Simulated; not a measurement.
Al4As3N, ordered on the wurtzite lattice (P3m1) with 8 atoms a cell, relaxed with r2SCAN. It is trigonal, P3m1 (No. 156); a = 3.804 Å, c = 12.428 Å in the conventional setting, 19.47 Å³ an atom. N has 4 Al at 1.87–2.24 Å; As has 4 Al at 2.38–2.45 Å; As has 4 Al at 2.40–2.45 Å; As has 4 Al at 2.38–2.44 Å; Al has 1 N at 1.87 Å and 3 As at 2.40 Å; Al has 4 As at 2.38–2.45 Å; Al has 3 N at 2.24 Å and 1 As at 2.44 Å.

```xyz
8
Lattice="3.8044 0.0000 0.0000 -1.9022 3.2947 0.0000 0.0000 0.0000 12.4275" Properties=species:S:1:pos:R:3 pbc="T T T"
N     1.9022    1.0982   -0.0286
As    1.9022    1.0982    6.2049
As    0.0000    2.1964    9.5736
As    0.0000    2.1964    2.8384
Al    1.9022    1.0982   10.5301
Al    1.9022    1.0982    3.7504
Al    0.0000    2.1964    7.1235
Al    0.0000    2.1964    0.3971
```

3 runs of a PAW code on this cell differ in the functional (and in the settings that go with it). Levels are in eV from each run's valence top; v1 is the last filled band, c1 the first empty one.

Run A, mean stress +0.1 GPa (compression positive):
```tsv
point	v4	v3	v2	v1	c1	c2
Γ	-0.35	-0.35	0.00	0.00	0.46	3.65
M	-2.27	-2.20	-1.82	-1.19	1.99	2.59
K	-3.43	-3.18	-2.23	-1.72	2.61	3.45
A	-0.28	-0.28	-0.04	-0.04	1.23	3.62
L	-2.29	-2.05	-1.58	-1.35	1.72	2.60
H	-3.28	-2.78	-2.61	-2.34	3.04	3.71
```

Run B, mean stress 0.0 GPa (compression positive):
```tsv
point	v4	v3	v2	v1	c1	c2
Γ	-0.32	-0.32	0.00	0.00	0.21	3.38
M	-2.17	-2.07	-1.71	-1.12	1.69	2.31
K	-3.27	-2.98	-2.08	-1.65	2.29	3.12
A	-0.25	-0.25	-0.04	-0.04	0.95	3.33
L	-2.16	-1.97	-1.48	-1.28	1.42	2.32
H	-2.91	-2.66	-2.50	-2.23	2.70	3.33
```

Run C, mean stress +2.3 GPa (compression positive):
```tsv
point	v4	v3	v2	v1	c1	c2
Γ	-0.31	-0.31	-0.17	0.00	0.00	2.80
M	-2.11	-2.01	-1.65	-1.08	1.32	1.89
K	-3.17	-2.88	-2.00	-1.58	1.95	2.66
A	-0.24	-0.24	-0.04	-0.04	0.63	2.78
L	-2.09	-1.92	-1.43	-1.23	1.05	1.90
H	-2.79	-2.58	-2.44	-2.17	2.36	2.86
```

Task: Match the runs to PBE, r2SCAN, HSE06.

Result: A is HSE06, B is r2SCAN, C is PBE. In order of the gap: PBE 0, r2SCAN 0.21, HSE06 0.46 eV.

All values are calculated for a non-magnetic cell, which may be hypothetical.

Spin-orbit coupling is left out.

The stress of a hybrid is loosely converged in these runs.

The meshes of the hybrids are coarse, so their gaps aren't converged to the digits shown.

Wall times with 8 atoms in the input: PBE band structure, 14 s; r2SCAN single point, 15 s; PBE relaxation, 58 s; r2SCAN relaxation, 61 s; HSE06 single point, 2.6 min. They ran on 4 threads of Arm Neoverse V1. Launch command: `dft run input.yaml --threads 4 --pin off --max-ram 6451MiB --backend cpu --events-out ev --progress --plain --runs-dir out`. Each time covers all that its run computed. The hosts were shared with other jobs. The program was a development build.
